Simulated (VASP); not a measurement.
# CsCl in VASP: one cell, several levels of theory

CsCl built on the rocksalt prototype, under -3.7 % strain along z alone is computed at one geometry. Runs: PBE, r2SCAN. The results are then set beside those of the unnamed code for the same cell. This is a trial cell built on a prototype, not taken from a measured structure, and it needn't be the compound's ground state.

Program: VASP 6.6.1. PAW datasets, plane waves. Note: simulated data, non-magnetic, for a generated structure that need not be the stable one.

### Step 1. Starting point

The cell comes from an earlier relaxation with r2SCAN in another program, then strained, with the atoms relaxed again.

It is tetragonal, I4/mmm (No. 139); conventional cell a = 4.953 Å, c = 6.744 Å, 41.36 Å³ an atom. Around Cs lie 6 Cl at 3.37–3.50 Å; around Cl lie 6 Cs at 3.37–3.50 Å.

The structure in full:

```xyz
2
Lattice="0.0000 3.5023 3.3720 3.5023 0.0000 3.3720 3.5023 3.5023 0.0000" Properties=species:S:1:pos:R:3 pbc="T T T"
Cs    0.0000    0.0000    0.0000
Cl    3.5023    3.5023    3.3720
```

### Step 2. Single point with PBE

Contents of INCAR:

```
ENCUT = 520.000000
SIGMA = 0.020000
EDIFF = 1.00e-07
GGA = PE
PREC = Accurate
IBRION = -1
ISIF = 2
ISMEAR = -1
NBANDS = 15
NELM = 120
NSW = 0
LASPH = .TRUE.
LCHARG = .FALSE.
LWAVE = .FALSE.
LREAL = .FALSE.
```

Contents of KPOINTS:

```
KPOINTS created by Atomic Simulation Environment
0
Gamma
6 6 6
0 0 0
```

Contents of KPOINTS_OPT:

```
special points
7
Reciprocal
0.0000000000 0.0000000000 0.0000000000 1
0.5000000000 0.0000000000 0.5000000000 1
0.6250000000 0.2500000000 0.6250000000 1
0.3750000000 0.3750000000 0.7500000000 1
0.5000000000 0.5000000000 0.5000000000 1
0.5000000000 0.2500000000 0.7500000000 1
0.5000000000 0.5000000000 0.0000000000 1
```

Contents of POSCAR:

```
Cs Cl
 1.0000000000000000
     0.0000000000000000    3.5022897168000000    3.3720045393000002
     3.5022897168000000    0.0000000000000000    3.3720045393000002
     3.5022897168000000    3.5022897168000000    0.0000000000000000
 Cs  Cl
   1   1
Cartesian
  0.0000000000000000  0.0000000000000000  0.0000000000000000
  3.5022897168000000  3.5022897168000000  3.3720045392999998
```

Potentials: the recommended PBE PAW datasets, 16 valence electrons in the neutral cell.

Launch:

```console
$ mpirun -np 1 vasp_std
```

Printed to the terminal (iteration lines stand in OSZICAR):

```text
POSCAR found type information on POSCAR CsCl
 POSCAR found :  2 types and       2 ions
 LDA part: xc-table for (Slater+PW92), standard interpolation
 POSCAR, INCAR and KPOINTS ok, starting setup
 FFT: planning ... GRIDC
 FFT: planning ... GRID_SOFT
 FFT: planning ... GRID
 WAVECAR not read
 entering main loop
 Start KPOINTS_OPT (optional k-point list driver)
k-point batch [1-7\7]
```

OSZICAR:

```text
N       E                     dE             d eps       ncg     rms          rms(c)
DAV:   1     0.956222965299E+02    0.95622E+02   -0.65391E+03   900   0.896E+02
DAV:   2     0.137874245920E+01   -0.94244E+02   -0.84293E+02  1360   0.159E+02
DAV:   3    -0.695080764856E+01   -0.83296E+01   -0.82745E+01  1145   0.522E+01
DAV:   4    -0.704196946913E+01   -0.91162E-01   -0.91143E-01  1131   0.646E+00
DAV:   5    -0.704309546993E+01   -0.11260E-02   -0.11260E-02  1194   0.753E-01    0.250E+00
DAV:   6    -0.662152928092E+01    0.42157E+00   -0.57544E-01  1082   0.394E+00    0.178E+00
DAV:   7    -0.659208540224E+01    0.29444E-01   -0.17564E-01  1138   0.206E+00    0.118E+00
DAV:   8    -0.660780898829E+01   -0.15724E-01   -0.20136E-02   949   0.911E-01    0.230E-01
DAV:   9    -0.660895991112E+01   -0.11509E-02   -0.35444E-03  1131   0.304E-01    0.128E-01
DAV:  10    -0.660996608114E+01   -0.10062E-02   -0.88493E-04   928   0.188E-01    0.297E-02
DAV:  11    -0.661000154061E+01   -0.35459E-04   -0.53519E-05  1089   0.464E-02    0.107E-02
DAV:  12    -0.661000983370E+01   -0.82931E-05   -0.14520E-05   963   0.259E-02    0.168E-03
DAV:  13    -0.661001007938E+01   -0.24569E-06   -0.29750E-07  1180   0.333E-03    0.203E-03
DAV:  14    -0.661001018907E+01   -0.10969E-06   -0.25976E-07   977   0.317E-03    0.349E-04
DAV:  15    -0.661001016478E+01    0.24283E-07   -0.98348E-09   709   0.731E-04
   1 F= -.66100102E+01 E0= -.66100102E+01  d E =-.714026E-11
       N       E                     dE             ncg
DAV:   1     0.129808301858E+04   -0.29678E+04      210
DAV:   2     0.696175647117E+03   -0.60191E+03      311
DAV:   3     0.649038364398E+03   -0.47137E+02      273
DAV:   4     0.648545748165E+03   -0.49262E+00      245
DAV:   5     0.648538980859E+03   -0.67673E-02      280
DAV:   6     0.648538835752E+03   -0.14511E-03      259
DAV:   7     0.648538832170E+03   -0.35818E-05      266
DAV:   8     0.648538832083E+03   -0.87782E-07      213
```

The lines after F= are the extra pass for the points of KPOINTS_OPT, at fixed density; their E is not a total energy.

From OUTCAR:

```text
k-points           NKPTS =     30   k-points in BZ     NKDIM =     30   number of bands    NBANDS=     15

   NELECT =      16.0000    total number of electrons

   dimension x,y,z NGX =    36 NGY =   36 NGZ =   40
   dimension x,y,z NGXF=    72 NGYF=   72 NGZF=   80

  energy-cutoff  :      520.00
  volume of cell :       82.72
      direct lattice vectors                 reciprocal lattice vectors
     0.000000000  3.502289717  3.372004539    -0.142763746  0.142763746  0.148279753
     3.502289717  0.000000000  3.372004539     0.142763746 -0.142763746  0.148279753
     3.502289717  3.502289717  0.000000000     0.142763746  0.142763746 -0.148279753

 k-points in reciprocal lattice and weights: KPOINTS created by Atomic Simulation Env
   0.00000000  0.00000000  0.00000000       0.005
   0.16666667 -0.00000000  0.00000000       0.037
   0.33333333 -0.00000000  0.00000000       0.037
   0.50000000  0.00000000  0.00000000       0.019
   0.16666667  0.16666667  0.00000000       0.009
   0.33333333  0.16666667  0.00000000       0.037
   0.50000000  0.16666667  0.00000000       0.037
  -0.33333333  0.16666667  0.00000000       0.037
[... 22 more k-points ...]

 E-fermi :  -0.8661

 k-point     1 :       0.0000    0.0000    0.0000
  band No.  band energies     occupation
      1     -20.2783      2.00000
      2     -13.3287      2.00000
      3      -7.0104      2.00000
      4      -6.9830      2.00000
      5      -6.9830      2.00000
      6      -1.4641      2.00000
      7      -1.4641      2.00000
      8      -1.3704      2.00000
      9       3.6106      0.00000
     10       5.5742      0.00000
     11       5.5742      0.00000
     12       5.7851      0.00000
     13       6.4739      0.00000
     14       6.7085      0.00000
     15       9.5172      0.00000

 k-point     2 :       0.1667   -0.0000    0.0000
  band No.  band energies     occupation
      1     -20.2679      2.00000
      2     -13.3478      2.00000
      3      -7.0212      2.00000
      4      -6.9964      2.00000
      5      -6.9913      2.00000
      6      -1.6367      2.00000
      7      -1.5568      2.00000
      8      -1.5122      2.00000
      9       4.1996      0.00000
     10       5.5332      0.00000
     11       5.8992      0.00000
     12       6.0269      0.00000
     13       6.8751      0.00000
     14       7.1429      0.00000
     15      10.4571      0.00000

 k-point     3 :       0.3333   -0.0000    0.0000
  band No.  band energies     occupation
      1     -20.2471      2.00000
      2     -13.3860      2.00000
      3      -7.0787      2.00000
      4      -7.0076      2.00000
      5      -6.9865      2.00000
      6      -1.9638      2.00000
      7      -1.7339      2.00000
      8      -1.7304      2.00000
      9       5.3438      0.00000
     10       5.8019      0.00000
     11       6.7491      0.00000
     12       6.8341      0.00000
     13       7.9177      0.00000
     14       8.2363      0.00000
     15      10.7170      0.00000

 k-point     4 :       0.5000    0.0000    0.0000
  band No.  band energies     occupation
      1     -20.2366      2.00000
      2     -13.4051      2.00000
      3      -7.1085      2.00000
      4      -7.0156      2.00000
      5      -6.9798      2.00000
      6      -2.1094      2.00000
      7      -1.8343      2.00000
      8      -1.8122      2.00000
      9       5.6367      0.00000
     10       6.5306      0.00000
     11       7.3813      0.00000
     12       7.4838      0.00000
     13       9.2435      0.00000
     14       9.3963      0.00000
     15       9.5551      0.00000

 k-point     5 :       0.1667    0.1667    0.0000
  band No.  band energies     occupation
      1     -20.2633      2.00000
      2     -13.3560      2.00000
      3      -7.0356      2.00000
      4      -7.0356      2.00000
      5      -6.9617      2.00000
      6      -1.8164      2.00000
      7      -1.4750      2.00000
      8      -1.4750      2.00000
      9       4.2318      0.00000
     10       5.1471      0.00000
     11       6.2856      0.00000
     12       6.2856      0.00000
     13       6.7103      0.00000
     14       7.7096      0.00000
     15      10.8183      0.00000

[... the tables of k-points 6 to 30 left out ...]

  Total        0.3304651      0.3304651      1.0310411      0.0000000      0.0000000      0.0000000
  in kB        6.4005002      6.4005002     19.9693668      0.0000000      0.0000000      0.0000000
  external PRESSURE =      10.9234557 kB  Pullay stress =       0.0000000 kB

 POSITION                                       TOTAL-FORCE (eV/Angst)
 -----------------------------------------------------------------------------------
      0.00000      0.00000      0.00000         0.000000     -0.000000     -0.000000
      3.50229      3.50229      3.37200        -0.000000      0.000000      0.000000
 -----------------------------------------------------------------------------------
    total drift:                                0.000000      0.000000      0.000000

  FREE ENERGIE OF THE ION-ELECTRON SYSTEM (eV)
  ---------------------------------------------------
  free  energy   TOTEN  =        -6.6100101648 eV

  energy  without entropy=       -6.6100101648  energy(sigma->0) =       -6.61001016
```

Hardware: 1 MPI rank of Intel Xeon Platinum 8488C, shared host.

The levels at the points of KPOINTS_OPT are read from vasprun.xml.

Near the gap, in eV above the top of the last filled band v; c is the band after it:

```tsv
point	v−1	v	c	c+1
Γ	-0.15	-0.06	4.92	6.88
X	-0.12	-0.02	5.40	7.38
U	-0.28	-0.15	6.15	7.95
K	-0.29	-0.02	6.07	7.94
L	-0.52	-0.50	6.95	7.84
W	-0.14	-0.03	6.75	6.81
```

PBE gives an indirect gap of 4.92 eV, from (0.50, 0.50, 0.00) to Γ; the least direct gap is 4.98 eV. Pressure: 1.09 GPa; the forces vanish within 0.01 eV/Å.

### Step 3. Single point with r2SCAN

Contents of INCAR:

```
ENCUT = 520.000000
SIGMA = 0.010000
EDIFF = 1.00e-07
ALGO = Normal
METAGGA = R2SCAN
PREC = Accurate
IBRION = -1
ISIF = 2
ISMEAR = 0
NBANDS = 15
NELM = 120
NSW = 0
LASPH = .TRUE.
LCHARG = .TRUE.
LELF = .TRUE.
LWAVE = .FALSE.
LREAL = .FALSE.
```

KPOINTS is that of step 2.

KPOINTS_OPT is that of step 2.

POSCAR is that of step 2.

Launch:

```console
$ mpirun -np 1 vasp_std
```

Standard output, without the iteration lines:

```text
POSCAR found type information on POSCAR CsCl
 POSCAR found :  2 types and       2 ions
 -----------------------------------------------------------------------------
|                                                                             |
|                                                                             |
|     You enforced a specific xc type in the INCAR file but a different       |
|     I HOPE YOU KNOW WHAT YOU ARE DOING!                                     |
|                                                                             |
 -----------------------------------------------------------------------------

 LDA part: xc-table for (None), standard interpolation
 POSCAR, INCAR and KPOINTS ok, starting setup
 FFT: planning ... GRIDC
 FFT: planning ... GRID_SOFT
 FFT: planning ... GRID
 WAVECAR not read
 entering main loop
 Start KPOINTS_OPT (optional k-point list driver)
k-point batch [1-7\7]
```

OSZICAR:

```text
N       E                     dE             d eps       ncg     rms          rms(c)
DAV:   1     0.644210255010E+02    0.64421E+02   -0.66950E+03   900   0.917E+02
DAV:   2    -0.311259167449E+02   -0.95547E+02   -0.85279E+02  1337   0.163E+02
DAV:   3    -0.395851114161E+02   -0.84592E+01   -0.84051E+01  1152   0.533E+01
DAV:   4    -0.396765150877E+02   -0.91404E-01   -0.91385E-01  1117   0.649E+00
DAV:   5    -0.396776135472E+02   -0.10985E-02   -0.10984E-02  1208   0.746E-01    0.250E+00
DAV:   6    -0.355412885834E+02    0.41363E+01   -0.80600E-01  1061   0.672E+00    0.232E+00
DAV:   7    -0.354835412188E+02    0.57747E-01   -0.39244E-01  1166   0.332E+00    0.156E+00
DAV:   8    -0.355000630807E+02   -0.16522E-01   -0.54550E-02  1110   0.149E+00    0.396E-01
DAV:   9    -0.355004357839E+02   -0.37270E-03   -0.15654E-02  1068   0.817E-01    0.215E-01
DAV:  10    -0.355018247541E+02   -0.13890E-02   -0.47851E-03  1075   0.366E-01    0.110E-01
DAV:  11    -0.355017329213E+02    0.91833E-04   -0.99237E-04  1075   0.201E-01    0.198E-02
DAV:  12    -0.355017387240E+02   -0.58026E-05   -0.49277E-05  1040   0.507E-02    0.749E-03
DAV:  13    -0.355017387316E+02   -0.76896E-08   -0.48837E-06  1103   0.159E-02    0.219E-03
DAV:  14    -0.355017384919E+02    0.23975E-06   -0.26267E-07  1114   0.411E-03    0.151E-03
DAV:  15    -0.355017384206E+02    0.71276E-07   -0.80735E-08   807   0.173E-03
   1 F= -.35501738E+02 E0= -.35501738E+02  d E =-.177920E-77
       N       E                     dE             ncg
DAV:   1     0.126229977821E+04   -0.30035E+04      210
DAV:   2     0.634479919397E+03   -0.62782E+03      319
DAV:   3     0.587554767094E+03   -0.46925E+02      259
DAV:   4     0.587086541199E+03   -0.46823E+00      252
DAV:   5     0.587080522598E+03   -0.60186E-02      259
DAV:   6     0.587080404232E+03   -0.11837E-03      266
DAV:   7     0.587080401561E+03   -0.26713E-05      259
DAV:   8     0.587080401502E+03   -0.58475E-07      219
```

OUTCAR, selected sections:

```text
k-points           NKPTS =     30   k-points in BZ     NKDIM =     30   number of bands    NBANDS=     15

   NELECT =      16.0000    total number of electrons

   dimension x,y,z NGX =    36 NGY =   36 NGZ =   40
   dimension x,y,z NGXF=    72 NGYF=   72 NGZF=   80

  energy-cutoff  :      520.00
  volume of cell :       82.72
      direct lattice vectors                 reciprocal lattice vectors
     0.000000000  3.502289717  3.372004539    -0.142763746  0.142763746  0.148279753
     3.502289717  0.000000000  3.372004539     0.142763746 -0.142763746  0.148279753
     3.502289717  3.502289717  0.000000000     0.142763746  0.142763746 -0.148279753

 k-points in reciprocal lattice and weights: KPOINTS created by Atomic Simulation Env
   0.00000000  0.00000000  0.00000000       0.005
   0.16666667 -0.00000000  0.00000000       0.037
   0.33333333 -0.00000000  0.00000000       0.037
   0.50000000  0.00000000  0.00000000       0.019
   0.16666667  0.16666667  0.00000000       0.009
   0.33333333  0.16666667  0.00000000       0.037
   0.50000000  0.16666667  0.00000000       0.037
  -0.33333333  0.16666667  0.00000000       0.037
[... 22 more k-points ...]

 E-fermi :  -1.5526

 k-point     1 :       0.0000    0.0000    0.0000
  band No.  band energies     occupation
      1     -21.1389      2.00000
      2     -14.2582      2.00000
      3      -7.4945      2.00000
      4      -7.4707      2.00000
      5      -7.4707      2.00000
      6      -1.8505      2.00000
      7      -1.8505      2.00000
      8      -1.7506      2.00000
      9       3.7842      0.00000
     10       5.7359      0.00000
     11       5.7359      0.00000
     12       5.9505      0.00000
     13       6.8060      0.00000
     14       7.0634      0.00000
     15       9.3741      0.00000

 k-point     2 :       0.1667   -0.0000    0.0000
  band No.  band energies     occupation
      1     -21.1277      2.00000
      2     -14.2785      2.00000
      3      -7.5059      2.00000
      4      -7.4814      2.00000
      5      -7.4786      2.00000
      6      -2.0146      2.00000
      7      -1.9408      2.00000
      8      -1.8906      2.00000
      9       4.3690      0.00000
     10       5.6428      0.00000
     11       6.0729      0.00000
     12       6.2009      0.00000
     13       7.2174      0.00000
     14       7.5076      0.00000
     15      10.3969      0.00000

 k-point     3 :       0.3333   -0.0000    0.0000
  band No.  band energies     occupation
      1     -21.1050      2.00000
      2     -14.3192      2.00000
      3      -7.5622      2.00000
      4      -7.4940      2.00000
      5      -7.4685      2.00000
      6      -2.3324      2.00000
      7      -2.1112      2.00000
      8      -2.1111      2.00000
      9       5.4570      0.00000
     10       5.8919      0.00000
     11       6.9603      0.00000
     12       7.0443      0.00000
     13       8.2828      0.00000
     14       8.6225      0.00000
     15      11.0538      0.00000

 k-point     4 :       0.5000    0.0000    0.0000
  band No.  band energies     occupation
      1     -21.0935      2.00000
      2     -14.3397      2.00000
      3      -7.5913      2.00000
      4      -7.5015      2.00000
      5      -7.4607      2.00000
      6      -2.4761      2.00000
      7      -2.2110      2.00000
      8      -2.1919      2.00000
      9       5.7126      0.00000
     10       6.5732      0.00000
     11       7.6356      0.00000
     12       7.7337      0.00000
     13       9.6571      0.00000
     14       9.8321      0.00000
     15       9.8516      0.00000

 k-point     5 :       0.1667    0.1667    0.0000
  band No.  band energies     occupation
      1     -21.1226      2.00000
      2     -14.2873      2.00000
      3      -7.5239      2.00000
      4      -7.5239      2.00000
      5      -7.4414      2.00000
      6      -2.1879      2.00000
      7      -1.8600      2.00000
      8      -1.8600      2.00000
      9       4.4108      0.00000
     10       5.2307      0.00000
     11       6.4741      0.00000
     12       6.4741      0.00000
     13       7.0546      0.00000
     14       8.0686      0.00000
     15      10.7714      0.00000

[... the tables of k-points 6 to 30 left out ...]

  Total        0.1053074      0.1053074      0.8826595      0.0000000      0.0000000      0.0000000
  in kB        2.0396099      2.0396099     17.0954878      0.0000000      0.0000000      0.0000000
  external PRESSURE =       7.0582358 kB  Pullay stress =       0.0000000 kB

 POSITION                                       TOTAL-FORCE (eV/Angst)
 -----------------------------------------------------------------------------------
      0.00000      0.00000      0.00000         0.000000      0.000000      0.000000
      3.50229      3.50229      3.37200         0.000000      0.000000     -0.000000
 -----------------------------------------------------------------------------------
    total drift:                                0.000000      0.000000      0.000000

  FREE ENERGIE OF THE ION-ELECTRON SYSTEM (eV)
  ---------------------------------------------------
  free  energy   TOTEN  =       -35.5017384206 eV

  energy  without entropy=      -35.5017384206  energy(sigma->0) =      -35.50173842
```

Hardware: 1 MPI rank of Intel Xeon Platinum 8488C, shared host.

The levels at the points of KPOINTS_OPT are read from vasprun.xml.

Near the gap, in eV above the top of the last filled band v; c is the band after it:

```tsv
point	v−1	v	c	c+1
Γ	-0.17	-0.07	5.47	7.42
X	-0.13	-0.02	5.79	8.12
U	-0.28	-0.15	6.56	8.38
K	-0.29	-0.02	6.46	8.38
L	-0.53	-0.51	7.39	8.26
W	-0.15	-0.03	7.17	7.23
```

The r2SCAN gap is 5.47 eV and indirect ((0.50, 0.50, 0.00) to Γ), with 5.53 eV as the least direct one. Pressure: 0.71 GPa; the forces vanish within 0.01 eV/Å.

Axes a, b and c in the maps are those of this run's conventional cell (a, b, c = 4.953, 4.953, 6.744 Å).

Density in a lattice plane of the grid's cell (edges 4.95 and 6.74 Å, at 0.000 of the third edge), which holds Cs and Cl.

Ten even steps from '0' (-1.37 e/Å³) to '9' (1.68 e/Å³):
```
468765444444456786
887654444444445678
666544444444444566
554444444444444445
444444444444444444
544444444444444444
665544444444444556
987554444444445578
899754444444445799
479754444444445797
899754444444445799
987554444444445578
665544444444444556
544444444444444444
444444444444444444
554444444444444445
666544444444444566
887654444444445678
468765444444456786
037865444444456873
```
Columns run along the first of these edges and rows up along the second, over one cell in 18 and 20 even steps from the bottom left corner. Atoms in the plane (fractional): Cs at (0.00, 0.00), Cl at (0.00, 0.50).

ELF in the same plane.

Values, 12 rows by 8 columns:
```
0.82 0.90 0.75 0.05 0.00 0.05 0.75 0.90
0.85 0.76 0.32 0.01 0.00 0.01 0.32 0.76
0.05 0.04 0.02 0.00 0.00 0.00 0.02 0.04
0.78 0.70 0.39 0.03 0.00 0.03 0.39 0.70
0.84 0.88 0.70 0.10 0.00 0.10 0.70 0.88
0.21 0.85 0.76 0.13 0.01 0.13 0.76 0.85
0.84 0.88 0.70 0.10 0.00 0.10 0.70 0.88
0.78 0.70 0.39 0.03 0.00 0.03 0.39 0.70
0.05 0.04 0.02 0.00 0.00 0.00 0.02 0.04
0.85 0.76 0.32 0.01 0.00 0.01 0.32 0.76
0.82 0.90 0.75 0.05 0.00 0.05 0.75 0.90
0.16 0.84 0.82 0.08 0.01 0.08 0.82 0.84
```
Columns run along the first of these edges and rows up along the second, over one cell in 8 and 12 even steps from the bottom left corner. Atoms in the plane (fractional): Cs at (0.00, 0.00), Cl at (0.00, 0.50).

Both are smooth fields of the valence electrons: close to the nuclei they are not physical.

The highest ELF values outside the cores: 0.88 in the shell around Cl, 0.8 Å from Cl.

### Step 4. Summary

| level | gap (eV) | pressure (GPa) | unnamed code: gap (eV) | unnamed code: pressure (GPa) |
| --- | --- | --- | --- | --- |
| PBE | 4.92 | 1.09 | 4.93 | 1.07 |
| r2SCAN | 5.47 | 0.71 | 5.48 | 0.69 |

In words: The gap runs from 4.92 eV (PBE) to 5.47 eV (r2SCAN). Spin-orbit coupling is left out, though the cell holds Cs (Z = 55). The two programs agree on the gap within 0.02 eV, far less than the spread between functionals. Each program uses its own PAW datasets and cutoff.

Wall times with 2 atoms in the input: PBE single point, 40 s; r2SCAN single point, 2 min. They ran on one MPI rank of Intel Xeon Platinum 8488C. The times give a sense of scale, and aren't a controlled comparison. The machines were shared with other jobs, which can slow a run.
